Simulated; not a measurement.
Zincblende AgF, relaxed with r2SCAN. It is cubic, F-43m (No. 216); conventional cell a = 5.348 Å, 19.12 Å³ an atom. Around Ag lie 4 F at 2.32 Å; around F lie 4 Ag at 2.32 Å.

The axes x, y and z are those of this cell:
```
CELL_PARAMETERS angstrom
0.00000 2.67418 2.67418
2.67418 0.00000 2.67418
2.67418 2.67418 0.00000
ATOMIC_POSITIONS crystal
Ag 0.00000 0.00000 0.00000
F 0.25000 0.25000 0.25000
```

Unstrained: The r2SCAN gap is direct at Γ: 0.409 eV. With HSE06 the gap is 1.889 eV and direct, at Γ. Meshes: r2SCAN 8×8×8, HSE06 6×6×6. Strains are changes of length per length. After each strain the atoms were relaxed again with r2SCAN within the symmetry that the strain leaves, so tilts or polar shifts that break it weren't tested; points keep the names that they have in the unstrained zone. Under uniaxial strain the other axes carry as much stress as the strained one: the cell is very soft in shear and may be mechanically unstable. Spin-unpolarised throughout. Whether this structure exists isn't addressed.

Task: Estimate what uniaxial -5.09 % along x, other directions held does to the gap.

Result: r2SCAN: the gap goes from 0.409 to 0.196 eV (-0.213 eV); with r2SCAN the top three valence levels at Γ, degenerate before, become 1+2 from the top over 99 meV. HSE06: the gap goes from 1.889 to 1.667 eV (-0.222 eV). The r2SCAN energy rises by 7.3 meV an atom.

Spin-orbit coupling is left out.

The meshes of the hybrids are coarse, so their gaps aren't converged to the digits shown.

The splittings at Γ are without spin-orbit coupling, which regroups them where it is of like size or larger.

Wall times with 2 atoms in the input: r2SCAN single point (2 runs), 2.4 to 16 s each; HSE06 single point (2 runs), 31 s to 3.1 min each. They ran on 4 threads of Intel Xeon Platinum 8259CL (Skylake/Cascade Lake), where recorded. Launch command of the longest: `dft run input.yaml --threads 4 --pin off --max-ram 3686MiB --backend cpu --events-out ev --progress --plain --runs-dir out`. The times give a sense of scale, and aren't a controlled comparison. Some hosts were shared, so the times are rough. The program was a development build.
